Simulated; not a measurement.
**Al started on a N site in wurtzite AlN, 96 atoms, charge +2**

All numbers come from an electronic-structure code (PAW, plane waves, no spin–orbit coupling) at the single k point (¼, ¼, ¼) without its symmetry partners. The atoms were relaxed with PBEsol in a fixed cell; other functionals are single points on those atoms unless said otherwise. The valence top and gap of the host come from its small cell on a dense mesh, with the band extrema sought between the mesh points, lined up by the mean potential, PBEsol gap 4.09 eV, HSE06 gap 5.54 eV. The charge correction uses an assumed dielectric constant of 8.5.

Cell: a = 9.341 Å, b = 10.787 Å, c = 9.967 Å, α = 90.00°, β = 90.00°, γ = 90.00°.

Nearest atoms after relaxation, from the placed atom (for vacancies from the middle of the vacant sites): N at 2.07 Å, N at 2.17 Å, Al at 2.27 Å, Al at 2.42 Å, Al at 2.48 Å, Al at 2.68 Å, Al at 2.77 Å, N at 2.95 Å.

Chemical potentials μ are those of reference phases of the elements at zero temperature by the same functional (the usual solids, diamond for C, grey Sn, and the molecules H2, N2, O2, F2, Cl2, Br2 and S8).

| functional | E(defect) − E(host) − Σ nμ + q·E_VBM (eV) | monopole (eV) | alignment (eV) | formation energy at E_F = VBM (eV) | moment (μB) | wall time, shared host |
| --- | --- | --- | --- | --- | --- | --- |
| PBEsol | 5.70 | 0.95 | -0.21 | 6.44 | 0 (no spin) | 12 s on NVIDIA GB200 (relaxation) |
| HSE06 | 4.58 | 0.95 | -0.19 | 5.34 | 0 (no spin) | 14 s on NVIDIA GB200 |

HSE06 one-electron levels near the gap (the ten most localised at most), from the host's valence top, not corrected for the charge's images:

| level (eV) | spin | filling | atoms sharing it | element of the atom with most weight |
| --- | --- | --- | --- | --- |
| -0.24 | both | 2.00 | 56.9 | spread |
| -0.20 | both | 2.00 | 46.1 | spread |
| -0.12 | both | 2.00 | 53.6 | spread |
| -0.02 | both | 2.00 | 43.1 | spread |
| 0.05 | both | 2.00 | 30.7 | spread |
| 2.92 | both | 2.00 | 8.3 | Al |
| 4.69 | both | 0.00 | 9.5 | Al |
| 5.07 | both | 0.00 | 11.7 | Al |

All elements are taken at their own reference at once; growth conditions shift these energies, within the limits that competing phases set.

One k point and a cell of this size can leave errors of several tenths of an eV in such numbers.
